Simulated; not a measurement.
All numbers below come from an electronic-structure code, DFT PBE, scalar-relativistic, plane waves, PAW. Settings: cutoff 420 eV, Γ-centred meshes spaced at most about 0.3 Å⁻¹, and about 0.25 Å⁻¹ or finer for metals (2π included), Gaussian smearing. No spin polarisation.

These are static total energies at zero pressure.

Question: Which of these relaxed structures of CuRu₂ is the lowest in energy?
A.

```
Cu Ru
1.0
     0.00000    3.54971    3.54971
     3.54971    0.00000    3.54971
     3.54971    3.54971    0.00000
Cu Ru
2 4
Direct
  0.50000 0.50000 0.50000
  0.75000 0.75000 0.75000
  0.12500 0.12500 0.12500
  0.62500 0.12500 0.12500
  0.12500 0.62500 0.12500
  0.12500 0.12500 0.62500
```

B.

```
Cu Ru
1.0
    -3.00418    3.00418    2.24191
     3.00418   -3.00418    2.24191
     3.00418    3.00418   -2.24191
Cu Ru
2 4
Direct
  0.75000 0.75000 0.00000
  0.25000 0.25000 0.00000
  0.14261 0.64261 0.78522
  0.64261 0.85739 0.50000
  0.85739 0.35739 0.21478
  0.35739 0.14261 0.50000
```

C.

```
Cu Ru
1.0
     4.29584    0.00000    0.00000
    -2.14792    3.72031    0.00000
     0.00000    0.00000    2.58447
Cu Ru
1 2
Direct
  0.00000 0.00000 0.00000
  0.33333 0.66667 0.50000
  0.66667 0.33333 0.50000
```

Answer: C. The next of these, B, lies 29 meV/atom higher. Forms: C P6/mmm; B I4/mcm; A cubic Laves (C15) type, Fd-3m. Counting all near atoms (those within 1.25 times the shortest distance at each site; a plus sign parts nearer from farther groups): C has Cu 14, Ru 11; B has Cu 2+8, Ru 11; A has Cu 16, Ru 6+6. All come from invented guesses. The lowest form computed isn't among them: it has space group P-6m2 (No. 187), 13.8 Å³/atom and lies 46 meV/atom below the best shown. Even the lowest of the cells shown lies +0.41 eV/atom against the elements.

For metals, differences of a few meV/atom aren't resolved. Cells relaxed within their symmetry can be saddle points. Some candidate types were left out of the draw beforehand, so a known form may be missing.
